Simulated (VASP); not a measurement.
**GaF: electrostatic potential with MS2**

The system is GaF.

```
CELL_PARAMETERS angstrom
2.88766 0.00000 0.00000
0.00000 2.88766 0.00000
0.00000 0.00000 3.91613
ATOMIC_POSITIONS crystal
Ga 0.00000 0.00000 0.00000
F 0.50000 0.50000 0.50000
```

The cell was built by a generator and needn't be a form met in nature.

```
Program                : VASP 6.6.1
Task                   : electrostatic potential
Functional             : MS2
Potentials or basis    : VASP PAW PBE potentials, release 64 (Ga_d, F)
Cutoff                 : 520 eV
k mesh                 : 9 × 9 × 7
Occupations            : fermi-dirac, width 0.02 eV
Spin                   : no spin polarisation
Further INCAR settings : ALGO = Normal; EDIFF = 1e-06
```

* Pressure: -6.7 GPa
* Band gap on the k mesh: 0.25 eV, indirect (least direct gap 1.61 eV)

Stress tensor (GPa, compression positive):
```
 -1.85   0.00   0.00
  0.00  -1.85   0.00
  0.00   0.00 -16.49
```

Levels at points of the mesh, in eV from the valence-band top:
| k point | band 6 | band 7 | band 8 | band 9 | band 10 | band 11 | band 12 | band 13 | band 14 |
| --- | --- | --- | --- | --- | --- | --- | --- | --- | --- |
| (0.00, 0.00, 0.00) | -14.09 | -6.51 | -3.57 | -1.99 | -1.99 | 5.79 | 9.33 | 10.44 | 10.44 |

It took 76 s on 1 thread of AMD EPYC 9R45 96-Core Processor (Zen 5) (shared host), peak memory 0.14 GiB.

Caveat: the PAW data sets were made with another functional, which shifts forces and pressure a little; an odd mesh through Γ misses points on the zone boundary, where band edges often lie.
